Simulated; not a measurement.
The calculation used an electronic-structure code, DFT PBE, scalar-relativistic, plane waves, PAW. All cells share a 420 eV cutoff and Γ-centred k meshes spaced about 0.3 Å⁻¹ or finer (0.25 for metals, 2π included). No spin polarisation.

All energies are static (0 K, no zero-point motion).

Two forms of Si₃Ge₂ were relaxed alike.

A.

```
CELL_PARAMETERS angstrom
-1.96958 9.85752 2.78815
1.96958 -9.85752 2.78815
1.96958 9.85752 -2.78815
ATOMIC_POSITIONS crystal
Si 0.88035 0.63035 0.25000
Si 0.11965 0.36965 0.75000
Si 0.32302 0.37075 0.95227
Si 0.08151 0.62925 0.45227
Si 0.91849 0.37075 0.54773
Si 0.67698 0.62925 0.04773
Ge 0.53156 0.38244 0.14911
Ge 0.73333 0.38244 0.35089
Ge 0.46844 0.61756 0.85089
Ge 0.26667 0.61756 0.64911
```

B.

```
CELL_PARAMETERS angstrom
-1.97074 9.85961 2.78763
1.97074 -9.85961 2.78763
1.97074 9.85961 -2.78763
ATOMIC_POSITIONS crystal
Si 0.87821 0.62821 0.25000
Si 0.52472 0.37072 0.15400
Si 0.71671 0.37072 0.34600
Si 0.12179 0.37179 0.75000
Si 0.47528 0.62928 0.84600
Si 0.28329 0.62928 0.65400
Ge 0.32835 0.38144 0.94691
Ge 0.06547 0.61856 0.44691
Ge 0.93453 0.38144 0.55309
Ge 0.67165 0.61856 0.05309
```

**Question.** Which arrangement of the elements on these sites is preferred, and by what margin?

**Answer.** They are level within the accuracy (2 meV/atom apart, with B the lower in these runs). The two share one framework of sites and differ in which element sits where. A has Si and Ge ordered on diamond sites, space group Imma (No. 74), 21.7 Å³/atom and a gap of 0.38 eV on its mesh; B has Si and Ge ordered on diamond sites, space group Imma (No. 74), 21.7 Å³/atom and a gap of 0.41 eV. Counting Ge atoms around Si (those within 1.25 times the shortest such distance or 1.15 times the sum of covalent radii; a plus sign parts nearer from farther groups; the shortest distance is added where it is long for a bond; a slash parts the counts of unlike sites), A has Si 1/2 and B has Si 1/2+4 from 3.9 Å. Both come from invented guesses.

Kohn–Sham gaps at this level usually fall short of measured ones.

Timing: 8 of the runs behind this (PBE cell relaxation; inputs of 10 atoms) took 59 s to 14 min of wall time each (median 4.7 min), on one thread of Arm Neoverse V2. Launch command: `dft run input.yaml --threads 1 --pin off --max-ram 2560MiB --backend cpu --events-out ev --progress --plain --runs-dir out`. The hosts were shared, and the program was a development build.
